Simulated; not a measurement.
**Stability of a relaxed cell of HCl$_{6}$**

Atoms and cell were relaxed at zero pressure (4.0 % in volume from the start). The relaxed cell:

```
H Cl
1.0
     2.66664    4.61876    0.00000
    -2.66664    4.61876    0.00000
    -2.66664    1.53958    7.38788
H Cl
1 6
Cartesian
  0.0000 0.0000 0.0000
  -1.4679 5.6358 1.5336
  1.1865 5.1484 1.5336
  -2.3852 3.0721 1.5336
  -1.1987 5.1413 5.8543
  -3.8532 5.6287 5.8543
  -0.2814 7.7050 5.8543
```

Space group R-3 (No. 148); conventional cell a = 5.333 Å, b = 5.333 Å, c = 22.164 Å, α = 90.00°, β = 90.00°, γ = 120.00°.

Method: PBE, PAW datasets, plane waves to 420 eV, 4×4×4 Γ-centred mesh, methfessel-paxton occupations of width 0.021 eV. Spin: none; no U, no spin-orbit coupling.

Task: What is its formation energy?

Result: 0.545 eV an atom at 0 K against the elements' lowest computed crystals and the free molecules of gases, with no empirical correction.

Task: Is it stable against splitting into other phases?

Result: Among the phases that we computed and relaxed alike, the lowest mixture with other formulas is 71 % Cl2 + 29 % HCl (shares of atoms). The cell lies 698 meV an atom above it, so it would gain by splitting into them.

The start was: a known structure type with other elements put in, at an estimated volume. An invented cell need not be a known compound.

Caveats: an odd electron count without spin, so a state with a moment may lie lower; differences under 20 meV an atom lie within the error of meshes and cutoff; the k mesh is coarse if the cell is a metal; the relaxation keeps the start's symmetry, so a distorted cell may lie lower; a metal without spin among anions, where moments or a distortion may lower the energy; zero-point energy is left out, some tens of meV an atom in hydrides, and rivals outside our set may lie lower; no dispersion correction, which matters between weakly bound layers.

Timing: the run behind this (7 atoms in its input) took 44 s of wall time on 2 threads (processor not recorded). Command: `dft run input.yaml --threads 2 --pin off --max-ram 2560MiB --backend cpu --events-out ev --progress --plain --runs-dir out`. The program was a development build.
